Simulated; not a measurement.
Theory: DFT PBE, scalar-relativistic, plane waves, PAW. Settings: cutoff 420 eV, Γ-centred meshes spaced at most about 0.3 Å⁻¹, and about 0.25 Å⁻¹ or finer for metals (2π included), Gaussian smearing. No spin polarisation.

All energies are static (0 K, no zero-point motion).

Task: Which of these relaxed structures of TaGeW₆ is the lowest in energy?
A.

```
CELL_PARAMETERS angstrom
6.34645 0.00000 0.00000
0.00000 6.34645 0.00000
0.00000 0.00000 3.22341
ATOMIC_POSITIONS crystal
Ta 0.00000 0.00000 0.00000
Ge 0.50000 0.50000 0.00000
W 0.74827 0.25173 0.50000
W 0.25173 0.74827 0.50000
W 0.00000 0.50000 0.00000
W 0.25173 0.25173 0.50000
W 0.50000 0.00000 0.00000
W 0.74827 0.74827 0.50000
```

B.

```
CELL_PARAMETERS angstrom
3.24765 0.00000 0.00000
0.00000 3.24765 0.00000
0.00000 0.00000 12.28016
ATOMIC_POSITIONS crystal
Ta 0.00000 0.00000 0.00622
Ge 0.50000 0.50000 0.13023
W 0.50000 0.50000 0.62291
W 0.00000 0.00000 0.75133
W 0.00000 0.00000 0.24491
W 0.50000 0.50000 0.36944
W 0.50000 0.50000 0.87747
W 0.00000 0.00000 0.49749
```

Result: B. The other, A, lies 69 meV/atom higher. Forms: B P4mm; A P4/mmm. Counting Ta or W atoms around Ge (for each partner element, those within 1.25 times its shortest distance or 1.15 times the sum of covalent radii, where it is the nearest in units of that sum or under 1.3; a plus sign parts groups by distance over the sum of covalent radii): B has Ge 10; A has Ge 8+4. Both come from invented guesses. Even the lowest of the cells shown lies +0.09 eV/atom against the elements.

These runs have no spin–orbit coupling, which can matter for Ta and W. Cells relaxed within their symmetry can be saddle points. Some types were kept out of the candidates beforehand, so the set may lack a known form.
